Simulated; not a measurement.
# Is this Cu3Ni structure stable?

The structure comes from a generated guess, relaxed at this level; another structure or a mixture of phases may lie lower.

The calculation used DFT PBE, scalar-relativistic, plane waves, PAW. The final run on the 4-atom cell used 420 eV, a Γ-centred 14×14×14 mesh, 0.10 eV smearing and no spin polarisation.

```cif
data_structure
_symmetry_space_group_name_H-M 'Pm-3m'
_symmetry_Int_Tables_number 221
_cell_length_a 3.5961
_cell_length_b 3.5961
_cell_length_c 3.5961
_cell_angle_alpha 90.000
_cell_angle_beta 90.000
_cell_angle_gamma 90.000
_cell_volume 46.50
loop_
_atom_site_label
_atom_site_type_symbol
_atom_site_symmetry_multiplicity
_atom_site_Wyckoff_symbol
_atom_site_fract_x
_atom_site_fract_y
_atom_site_fract_z
_atom_site_occupancy
Cu1 Cu 3 c 0.00000 0.50000 0.50000 1
Ni1 Ni 1 a 0.00000 0.00000 0.00000 1
```

Formation energies are uncorrected and refer to the elements' standard structures at the same level.

**Question.** These tests were run: energy against the elements; random kick, then relaxation without symmetry; phonons at Γ. What do they show?

**Answer.**

```tsv
test	result
energy against the elements	+0.02 eV/atom
random kick, then relaxation without symmetry	returns
phonons at Γ	lowest optical mode 172 cm⁻¹
```

It fails none of these tests outright. Whether a mixture of other phases lies lower isn't tested here. Phonons away from Γ weren't computed. Undecided within the accuracy: energy against the elements.

The k mesh leaves some 4 meV/atom of noise in the energy of each metallic cell. Trial moments died out on the coarse mesh, so the last step has no spin; another magnetic start might hold. The kick test ran on a coarse mesh. The run for the phonons used a 14×14×14 k mesh and Fermi–Dirac smearing of 0.15 eV.

Wall times, where recorded: PBE single point (4 atoms), 11 s; PBE cell relaxation (2 runs, 4 atoms), 36 to 53 s each; PBE phonon run, 13 min. They ran on one thread of Arm Neoverse V2. Launch command: `dft run input.yaml --threads 1 --pin off --max-ram 2560MiB --backend cpu --events-out ev --progress --plain --runs-dir out`. This isn't a like-for-like benchmark. The hosts were shared with other jobs. The program was a development build.
